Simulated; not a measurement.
**SeO2 and its competing phases**

Level of theory: DFT PBE, scalar-relativistic, plane waves, PAW. All cells share a 420 eV cutoff and Γ-centred k meshes spaced about 0.3 Å⁻¹ or finer (0.25 for metals, 2π included). No spin polarisation.

The zero of energy is the elements' standard structures at the same level (O₂ as a molecule); no fitted shifts are applied.

Temperature and zero-point effects are left out. Weakly bound directions are ill-defined at this level, which has no dispersion term (Cc, P4_2/mbc), and this can change margins and order among such cells. The reference form of Se is held partly by dispersion forces, which this level lacks.

The competitors are the elements and 3 reference phases of this chemical system (from databases or known types: Se2O5, SeO2, SeO3), relaxed at the same level; other known phases may be missing.

The candidate was reached from: a relaxed cell, shaken at random and relaxed again.

```cif
data_structure
_symmetry_space_group_name_H-M 'Cc'
_symmetry_Int_Tables_number 9
_cell_length_a 5.6358
_cell_length_b 7.3052
_cell_length_c 5.1982
_cell_angle_alpha 90.000
_cell_angle_beta 96.634
_cell_angle_gamma 90.000
_cell_volume 212.58
loop_
_atom_site_label
_atom_site_type_symbol
_atom_site_symmetry_multiplicity
_atom_site_Wyckoff_symbol
_atom_site_fract_x
_atom_site_fract_y
_atom_site_fract_z
_atom_site_occupancy
Se1 Se 4 a 0.22146 0.13898 0.45869 1
O1 O 4 a 0.53118 0.80699 0.46200 1
O2 O 4 a 0.08140 0.97112 0.66350 1
```

Question: Where does it stand against these competitors?

Answer: Not the lowest form: another structure of the same formula lies lower. Its formation energy is -0.673 eV/atom. The lowest competing phase at this composition is this:

| phase | space group | source | share of atoms | ΔE_f (eV/atom) |
| --- | --- | --- | --- | --- |
| SeO2 | P4_2/mbc (No. 135) | Materials Project | 1.0000 | -0.683 |

The candidate lies 10 meV/atom above this phase. The candidate matches no cell in the subsets of the Crystallography Open Database and the Materials Project at hand. That margin is within the range where metastable phases are often made. Phonons aren't part of this comparison.
